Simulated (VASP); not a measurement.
# Input and output of a VASP r²SCAN single-point calculation on AlAs (strained zincblende)

INCAR

```
LCHARG = .FALSE.
NBANDS = 11
LWAVE = .FALSE.
ENCUT = 520
IBRION = -1
ALGO = Normal
NELM = 120
ISIF = 2
EDIFF = 1E-7
SIGMA = 0.01
LASPH = .TRUE.
METAGGA = R2SCAN
LREAL = .FALSE.
PREC = Accurate
NSW = 0
ISMEAR = 0
```

KPOINTS

```
KPOINTS created by Atomic Simulation Environment
0
Gamma
8 8 8
0 0 0
```

KPOINTS_OPT

```
special points
6
Reciprocal
0.0000000000 0.0000000000 0.0000000000 1
-0.5000000000 -0.5000000000 0.0000000000 1
-0.3750000000 -0.3750000000 0.2500000000 1
-0.3750000000 0.0000000000 0.3750000000 1
0.0000000000 0.0000000000 0.5000000000 1
-0.5000000000 -0.2500000000 0.2500000000 1
```

POSCAR

```
Al As
 1.0000000000000000
     0.0000000000000000    2.8389246377999999    2.8389246377999999
     2.9794514073000000    0.0000000000000000    2.8389246377999999
     2.9794514073000000    2.8389246377999999    0.0000000000000000
 Al  As
   1   1
Cartesian
  0.0000000000000000  0.0000000000000000  0.0000000000000000
  1.4897257036500000  1.4194623189000000  1.4194623189000000
```

VASP ran with the recommended PBE PAW datasets (8 valence electrons in the cell).

Command

```
mpirun -np 1 vasp_std
```

From OUTCAR

```
k-points           NKPTS =     59   k-points in BZ     NKDIM =     59   number of bands    NBANDS=     11

   NELECT =       8.0000    total number of electrons

   dimension x,y,z NGX =    30 NGY =   32 NGZ =   32
   dimension x,y,z NGXF=    60 NGYF=   64 NGZF=   64

  energy-cutoff  :      520.00
  volume of cell :       48.03
      direct lattice vectors                 reciprocal lattice vectors
     0.000000000  2.838924638  2.838924638    -0.167816128  0.176123027  0.176123027
     2.979451407  0.000000000  2.838924638     0.167816128 -0.176123027  0.176123027
     2.979451407  2.838924638  0.000000000     0.167816128  0.176123027 -0.176123027

 k-points in reciprocal lattice and weights: KPOINTS created by Atomic Simulation Env
   0.00000000  0.00000000  0.00000000       0.002
   0.12500000  0.00000000  0.00000000       0.016
   0.25000000  0.00000000  0.00000000       0.016
   0.37500000  0.00000000  0.00000000       0.016
   0.50000000  0.00000000  0.00000000       0.008
   0.12500000  0.12500000  0.00000000       0.008
   0.25000000  0.12500000  0.00000000       0.031
   0.37500000  0.12500000 -0.00000000       0.031
   ...

 E-fermi :   3.3295

 k-point     1 :       0.0000    0.0000    0.0000
  band No.  band energies     occupation
      1      -8.8052      2.00000
      2       3.0216      2.00000
      3       3.2834      2.00000
      4       3.2834      2.00000
      5       5.3932      0.00000
      6       7.7754      0.00000
      7       7.7754      0.00000
      8       7.8664      0.00000
      9      12.1280      0.00000
     10      12.6010      0.00000
     11      13.0459      0.00000

 k-point     2 :       0.1250    0.0000    0.0000
  band No.  band energies     occupation
      1      -8.6563      2.00000
      2       1.8069      2.00000
      3       2.9392      2.00000
      4       3.1495      2.00000
      5       6.1588      0.00000
      6       7.9981      0.00000
      7       8.0630      0.00000
      8       8.2724      0.00000
      9      11.6852      0.00000
     10      12.3828      0.00000
     11      13.3156      0.00000

 k-point     3 :       0.2500    0.0000    0.0000
  band No.  band energies     occupation
      1      -8.2455      2.00000
      2      -0.1173      2.00000
      3       2.5799      2.00000
      4       2.8811      2.00000
      5       6.0368      0.00000
      6       8.3585      0.00000
      7       8.5090      0.00000
      8       9.8952      0.00000
      9      11.8384      0.00000
     10      12.0672      0.00000
     11      13.2363      0.00000

 k-point     4 :       0.3750    0.0000    0.0000
  band No.  band energies     occupation
      1      -7.7222      2.00000
      2      -1.6349      2.00000
      3       2.2918      2.00000
      4       2.6648      2.00000
      5       5.6901      0.00000
      6       8.2331      0.00000
      7       8.5218      0.00000
      8      11.3371      0.00000
      9      13.0628      0.00000
     10      13.1430      0.00000
     11      13.6862      0.00000

 k-point     5 :       0.5000    0.0000    0.0000
  band No.  band energies     occupation
      1      -7.4484      2.00000
      2      -2.2500      2.00000
      3       2.1860      2.00000
      4       2.5860      2.00000
      5       5.5557      0.00000
      6       8.1268      0.00000
      7       8.4358      0.00000
      8      11.4729      0.00000
      9      14.6088      0.00000
     10      15.0774      0.00000
     11      15.4058      0.00000

 k-point     6 :       0.1250    0.1250    0.0000
  band No.  band energies     occupation
      1      -8.6006      2.00000
      2       1.9167      2.00000
      3       2.5693      2.00000
      4       2.7638      2.00000
      5       6.7726      0.00000
      6       7.1512      0.00000
      7       8.4289      0.00000
      8       8.7884      0.00000
      9      11.2884      0.00000
     10      12.6155      0.00000
     11      13.7198      0.00000

 k-point     7 :       0.2500    0.1250    0.0000
  band No.  band energies     occupation
      1      -8.2699      2.00000
      2       0.3886      2.00000
      3       2.2270      2.00000
      4       2.4520      2.00000
      5       6.7565      0.00000
      6       7.5479      0.00000
      7       9.0566      0.00000
      8       9.4101      0.00000
      9      11.2774      0.00000
     10      12.7996      0.00000
     11      14.4270      0.00000

 k-point     8 :       0.3750    0.1250   -0.0000
  band No.  band energies     occupation
      1      -7.7689      2.00000
      2      -1.1735      2.00000
      3       1.8990      2.00000
      4       2.1370      2.00000
      5       6.4314      0.00000
      6       8.1498      0.00000
      7       9.1515      0.00000
      8       9.7091      0.00000
      9      12.8085      0.00000
     10      13.8527      0.00000
     11      14.4087      0.00000

 k-point     9 :       0.5000    0.1250    0.0000
  band No.  band energies     occupation
      1      -7.3824      2.00000
      2      -2.0745      2.00000
      3       1.6112      2.00000
      4       2.0704      2.00000
      5       6.2665      0.00000
      6       8.1409      0.00000
      7       8.8627      0.00000
      8      11.2552      0.00000
      9      13.1363      0.00000
     10      14.9297      0.00000
     11      15.6314      0.00000

 k-point    10 :      -0.3750    0.1250    0.0000
  band No.  band energies     occupation
      1      -7.4874      2.00000
      2      -1.8580      2.00000
      3       1.4990      2.00000
      4       2.2678      2.00000
      5       6.3641      0.00000
      6       8.2603      0.00000
      7       8.6975      0.00000
      8      11.5128      0.00000
      9      12.8210      0.00000
     10      13.6527      0.00000
     11      15.0385      0.00000

 k-point    11 :      -0.2500    0.1250    0.0000
  band No.  band energies     occupation
      1      -7.9658      2.00000
      2      -0.6830      2.00000
      3       1.6765      2.00000
      4       2.6269      2.00000
      5       6.6767      0.00000
      6       8.4424      0.00000
      7       8.6239      0.00000
      8      10.0284      0.00000
      9      11.2686      0.00000
     10      13.4247      0.00000
     11      14.6555      0.00000

 k-point    12 :      -0.1250    0.1250    0.0000
  band No.  band energies     occupation
      1      -8.4235      2.00000
      2       0.7947      2.00000
      3       2.2723      2.00000
      4       2.9619      2.00000
      5       6.7849      0.00000
      6       7.9802      0.00000
      7       8.2674      0.00000
      8       9.2019      0.00000
      9      11.0153      0.00000
     10      12.3453      0.00000
     11      14.3596      0.00000

 k-point    13 :       0.2500    0.2500    0.0000
  band No.  band energies     occupation
      1      -8.0312      2.00000
      2       0.1023      2.00000
      3       1.7707      2.00000
      4       1.8766      2.00000
      5       6.0713      0.00000
      6       7.2643      0.00000
      7       9.9762      0.00000
      8      10.6850      0.00000
      9      11.0859      0.00000
     10      13.5101      0.00000
     11      16.0360      0.00000

 k-point    14 :       0.3750    0.2500   -0.0000
  band No.  band energies     occupation
      1      -7.6041      2.00000
      2      -0.9255      2.00000
      3       1.2762      2.00000
      4       1.5547      2.00000
      5       6.0095      0.00000
      6       7.2086      0.00000
      7      10.0078      0.00000
      8      10.9444      0.00000
      9      13.1502      0.00000
     10      14.6209      0.00000
     11      16.1357      0.00000

 k-point    15 :       0.5000    0.2500    0.0000
  band No.  band energies     occupation
      1      -7.2022      2.00000
      2      -1.7386      2.00000
      3       0.6116      2.00000
      4       1.5311      2.00000
      5       6.0393      0.00000
      6       8.5149      0.00000
      7       9.7453      0.00000
      8      10.6344      0.00000
      9      13.8652      0.00000
     10      15.2457      0.00000
     11      16.2517      0.00000

 k-point    16 :      -0.3750    0.2500    0.0000
  band No.  band energies     occupation
      1      -7.1626      2.00000
      2      -1.8103      2.00000
      3       0.2435      2.00000
      4       1.7766      2.00000
      5       6.2933      0.00000
      6       9.2759      0.00000
      7      10.1352      0.00000
      8      10.9433      0.00000
      9      11.9964      0.00000
     10      12.9230      0.00000
     11      16.6019      0.00000

 ...

  Total       -1.6804534     -0.6949840     -0.6949840      0.0000000      0.0000000     -0.0000000
  in kB      -56.0612837    -23.1852264    -23.1852264      0.0000000      0.0000000     -0.0000000
  external PRESSURE =     -34.1439122 kB  Pullay stress =       0.0000000 kB

 POSITION                                       TOTAL-FORCE (eV/Angst)
 -----------------------------------------------------------------------------------
      0.00000      0.00000      0.00000        -0.000000     -0.000000     -0.000000
      1.48973      1.41946      1.41946         0.000000      0.000000      0.000000
 -----------------------------------------------------------------------------------
    total drift:                                0.000095      0.000411      0.000411

  FREE ENERGIE OF THE ION-ELECTRON SYSTEM (eV)
  ---------------------------------------------------
  free  energy   TOTEN  =       -22.6547136183 eV

  energy  without entropy=      -22.6547136183  energy(sigma->0) =      -22.65471362
```

The gap between bands v and c is 1.71 eV and the least direct gap is 2.11 eV. The pressure is -3.4 GPa.

Band v is the last that the valence electrons fill when counted band by band, and c is the next.

The run took about 2.3 min on one core of a shared host (Intel Xeon Platinum 8488C) and held 0.19 GiB at most.
